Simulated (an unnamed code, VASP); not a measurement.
**One calculation of ScAl4, two programs**

The input INCAR:

```
  ALGO = Normal
  EDIFF = 1E-6
  EDIFFG = -0.04
  ENCUT = 600
  GGA = PE
  IBRION = 2
  ISIF = 3
  ISMEAR = 0
  LASPH = True
  LCHARG = False
  LREAL = False
  LWAVE = False
  NELM = 100
  NSW = 90
  PREC = Accurate
  SIGMA = 0.1
```

KPOINTS

```
k-points
0
Gamma
  4 4 4
```

Contents of POSCAR:

```
ScAl4
1.0
    4.2591538600      0.0000000000      0.0000000000
    0.0000000000      4.2591538600      0.0000000000
    0.0000000000      0.0000000000      4.2591538600
Sc Al
1 4
Direct
    0.5000000000      0.5000000000      0.5000000000
    0.0000000000      0.0000000000      0.0000000000
    0.0000000000      0.5000000000      0.5000000000
    0.5000000000      0.0000000000      0.5000000000
    0.5000000000      0.5000000000      0.0000000000
```

Input for the unnamed code:

```yaml
crystal:
  lattice:
    - [4.25915386, 0.0, 0.0]
    - [0.0, 4.25915386, 0.0]
    - [0.0, 0.0, 4.25915386]
  atoms:
    - { symbol: Sc, position: [0.5, 0.5, 0.5] }
    - { symbol: Al, position: [0.0, 0.0, 0.0] }
    - { symbol: Al, position: [0.0, 0.5, 0.5] }
    - { symbol: Al, position: [0.5, 0.0, 0.5] }
    - { symbol: Al, position: [0.5, 0.5, 0.0] }
basis:
  ecutwfc: 420
kpoints:
  mp_grid: { grid: [4, 4, 4] }
hamiltonian:
  xc: pbe
scf:
  occupations: { method: gaussian, width: 0.1 }
  lower_state_search: "off"
output:
  forces: true
  stress: true
  eigenvalues: true
relax:
  adjacent_minimum: "off"
  f_tol: 0.04
  max_steps: 70
  cell: { stress_tol: 0.4 }
```

Alike in both runs: task relaxation of cell and atoms; functional PBE; k mesh 4 × 4 × 4; occupations gaussian, width 0.1 eV; no spin polarisation.

|  | VASP | unnamed code |
| --- | --- | --- |
| version | VASP 6.6.1 | unnamed code |
| potentials or method | VASP PAW PBE potentials, release 64 (Sc_sv, Al) | scalar-relativistic, plane waves, PAW |
| plane-wave cutoff (eV) | 600 | 420 |
| valence electrons in the cell | 23 | 23 |

The unnamed code gave:

* gap on the k mesh at the Fermi level, each at its own relaxed structure (eV): none
* relaxed volume (Å³/atom): 29.22
* relaxed cell length with the largest relative difference (Å): 5.267
* energy change over the relaxation (meV/atom): -1101

Q: Estimate VASP's values.

A: gap on the k mesh at the Fermi level, each at its own relaxed structure (eV): none; relaxed volume (Å³/atom): 29.39; relaxed cell length with the largest relative difference (Å): 5.277; energy change over the relaxation (meV/atom): -1101.

A gap of «none» marks a metal or a gap that the smearing closes.

Caveats: the k mesh is coarse (spacing up to 0.37 Å⁻¹), so the values aren't converged; the volume moved by over 15 % (VASP).

Cost of the runs:

- unnamed code: 11 s of wall time on 1 thread of an Intel Xeon Platinum 8375C (Ice Lake), started by `dft run input.yaml --threads 1 --pin off --max-ram 2048MiB --backend cpu --events-out ev --progress --plain --runs-dir out`.

Each run was timed once on a shared host, so it is rough. The unnamed code's time covers its whole relaxation, of 9 steps. The unnamed code was a development build.
